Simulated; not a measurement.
A series in volume scale on SbRu

All results are calculated. Periodic Kohn-Sham DFT of a crystal at fixed atoms, scaled to volume_scale times the given cell; pressure positive in compression, energy less spherical unpolarised free atoms, largest_vzz the field gradient of largest size among the nuclei.

The cell before it is scaled or strained (space group Fm-3m, No. 225):
```
CELL_PARAMETERS angstrom
0.00000 2.69420 2.69420
2.69420 0.00000 2.69420
2.69420 2.69420 0.00000
ATOMIC_POSITIONS crystal
Ru 0.00000 0.00000 0.00000
Sb 0.50000 0.50000 0.50000
```

Settings of every row: method frozen-core PAW; functional PBE; relativity scalar; k mesh 12x12x12; filling fermi-dirac; smearing width 0.08 eV; wave cutoff 420 eV; paw set soft_2.

Atom start moment: 0 on all atoms.

Limits: no spin-orbit coupling on heavy atoms; the cell comes from a prototype or a list of computed structures and needn't be the stable phase.

```csv
row,volume scale,V (Å³/atom),pressure (GPa)
1,0.95,18.579,?
2,0.975,19.068,3.649
3,1,19.557,0.025
4,1.025,20.045,-3.099
5,1.05,20.534,-5.791
```

Question: what pressure should row 1 give?

Worked fit of pressure. Take u = (V_r/V)^(2/3) − 1 with V_r = 19.801 Å³ an atom, which is twice the finite (Eulerian) strain; such expansions in the strain, on which the Birch-Murnaghan equation of state is built, carry the rest volume and the bulk modulus. The shown rows have u = 0.02547, 0.0083, -0.00813, -0.02394. Least squares give pressure = −1.595 + 190.099 × u + 619.68 × u² GPa; a straight line predicts inner rows, each left out in turn, worse (root mean square 0.24 against 0.0012 GPa). The rows lie off it by 0.000, -0.001, 0.001, 0.000. The pressure vanishes at u = 0.0082, or V = 19.56 Å³ an atom, and there the bulk modulus at fixed shape and fractions is B = −V dP/dV = (2/3)(1 + u) dP/du = 135 GPa. The withheld row has u = 0.04338, so the fit gives −1.595 + 190.099 × (0.04338) + 619.68 × (0.04338)² = 7.818 GPa.

The calculation gave 7.848 GPa. The fit lies 0.030 GPa (0.22 % of the column's range) below it; its largest miss of a shown row is 0.001 GPa. This row lies beyond the range of the fit.

Time and hardware: 5 timed runs behind this (inputs of 2 atoms) needed 4.8 to 18 s of wall time each (median 5.9 s), on one thread of Arm Neoverse V1. Launch command: `dft run input.yaml --threads 1 --pin off --max-ram 2048MiB --backend cpu --events-out ev --progress --plain --runs-dir out`. The hosts were shared with other jobs. The program was a development build.
